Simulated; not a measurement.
All numbers below come from DFT PBE, scalar-relativistic, plane waves, PAW. All cells share a 420 eV cutoff and Γ-centred k meshes spaced at most about 0.3 Å⁻¹ (about 0.25 or finer for metals, 2π included). No spin polarisation.

All energies are static (0 K, no zero-point motion).

Two forms of LiSi₂N₂ were relaxed alike.

A.

```xyz
5
Lattice="-1.8310 1.8310 3.7436 1.8310 -1.8310 3.7436 1.8310 1.8310 -3.7436" Properties=species:S:1:pos:R:3 pbc="T T T"
Li    0.0000    0.0000    0.0000
Si    0.0000    0.0000    2.5283
Si    0.0000    0.0000    4.9590
N     0.0000    1.8310    1.8718
N     1.8310    0.0000    1.8718
```

B.

```xyz
10
Lattice="4.9330 0.0000 0.0000 0.0000 2.8868 0.0000 -0.2098 0.0000 8.5339" Properties=species:S:1:pos:R:3 pbc="T T T"
Li    2.2988    1.4434    0.2245
Li    0.0744    0.0000    0.0444
Si    3.9896    1.4434    2.3733
Si    1.5298    0.0000    2.3396
Si    3.2058    0.0000    5.1159
Si    0.7425    1.4434    6.3867
N     4.0332    1.4434    5.5950
N     1.6064    0.0000    5.7733
N     3.1721    0.0000    3.2678
N     0.7065    1.4434    3.0150
```

Question: Which form is favoured at zero pressure, and by what margin per atom?

Answer: B is lower, by 0.37 eV/atom. A has space group I4/mmm (No. 139), 10.0 Å³/atom and no gap on its mesh; B has space group Pm (No. 6), 12.2 Å³/atom and a gap of 0.19 eV. The shortest distance is 1.95 Å (Si–N) in A and 1.73 Å (Si–N) in B. A holds Si–Si pairs (shortest 2.43 Å); in B the shortest Si–Si distance is 2.85 Å, near bonding range too. The lower one is the more open, so pressure narrows the difference. In A, around Li lie 2 Si at 2.53 Å, 8 N at 2.62 Å and 8 Si at 2.86 Å; Si has 4 N at 1.95 Å, 1 Si at 2.43 Å, 1 Li at 2.53 Å and 4 Li at 2.86 Å; N is surrounded by 4 Si at 1.95 Å, 4 N at 2.59 Å and 4 Li at 2.62 Å. In B, around Li on its first site lie 2 Li at 2.66 Å, 4 Si at 2.67–2.73 Å, 2 Li at 2.89 Å and 2 Li at 3.07 Å; around Si on its first site lie 1 N at 1.77 Å, 2 N at 1.88 Å, 1 Li at 2.73 Å, 6 Si at 2.85–2.89 Å and 2 Li at 2.92 Å; around N on its first site lie 3 Si at 1.73–1.82 Å, 9 N at 2.83–3.04 Å, 1 Si at 3.22 Å, 3 Si at 3.38–3.41 Å and 2 Li at 3.40 Å; 7 more sites not described. Origin: A, invented; B, invented, then shaken at random and relaxed again. Shaken at random and relaxed again, A falls into a cell with space group Immm (No. 71), 215 meV/atom lower, so it is a saddle point or a shallow minimum.

Kohn–Sham gaps at this level usually fall short of measured ones. In I4/mmm an odd number of electrons in the primitive cell allows no gap without spin; a larger cell or a magnetic state could open one. Cells without such a test can be saddle points.
